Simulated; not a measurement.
## Structures of BeCd₃: which is lowest?

Plane-wave DFT with scalar-relativistic PAW potentials, cutoff 420 eV, Γ-centred meshes chosen by cell and gap, Gaussian smearing with energies taken to zero width. Every cell was relaxed (cell and atoms) in a run of its own, within the symmetry of its start. Functional: PBE.

Relaxed structures (starts from databases or built by putting these elements on another compound's sites):
A. P6_3/mmc, 8 atoms in the computed cell, a = 4.659 Å, c = 8.126 Å; sites (symmetry × multiplicity) Be -6m2 × 2, Cd -6m2 × 2 + 3m. × 4; start: built
B. I4/mmm, 4 atoms in the computed cell, a = 4.258 Å, c = 8.436 Å; sites (symmetry × multiplicity) Be 4/mmm × 2, Cd -4m2 × 4 + 4/mmm × 2; start: built
C. Pm-3n, 8 atoms in the computed cell, a = 5.387 Å; sites (symmetry × multiplicity) Be m-3. × 2, Cd -4m.2 × 6; start: built

**Question.** Rank them by energy. Could pressure change the order?

**Answer.**
| structure | group | E − E(lowest) (meV/atom) | V (Å³/atom) | gap on mesh (eV) |
| --- | --- | --- | --- | --- |
| A | P6_3/mmc | 0.0 | 19.09 | 0.00 |
| B | I4/mmm | 100 | 19.12 | 0.00 |
| C | Pm-3n | 121 | 19.54 | 0.00 |

A is lowest, 100 meV/atom under B. The two lowest differ in volume by under 3 %, too little for a first-order estimate of what pressure does to that pair (other pairs aren't weighed here); with rigid cells even 3 % in favour of the higher one would need about 28 GPa. Other structures may lie lower than all of these, and vibrations aren't counted.

Timing: 3 timed runs behind this (PBE cell relaxation; inputs of 4 to 8 atoms) needed 57 s to 2.2 min of wall time each, on one thread of Intel Xeon 6975P-C (Granite Rapids). Launch command: `dft run input.yaml --threads 1 --pin off --max-ram 2560MiB --backend cpu --events-out ev --progress --plain --runs-dir out`. The hosts were shared, and the program was a development build.
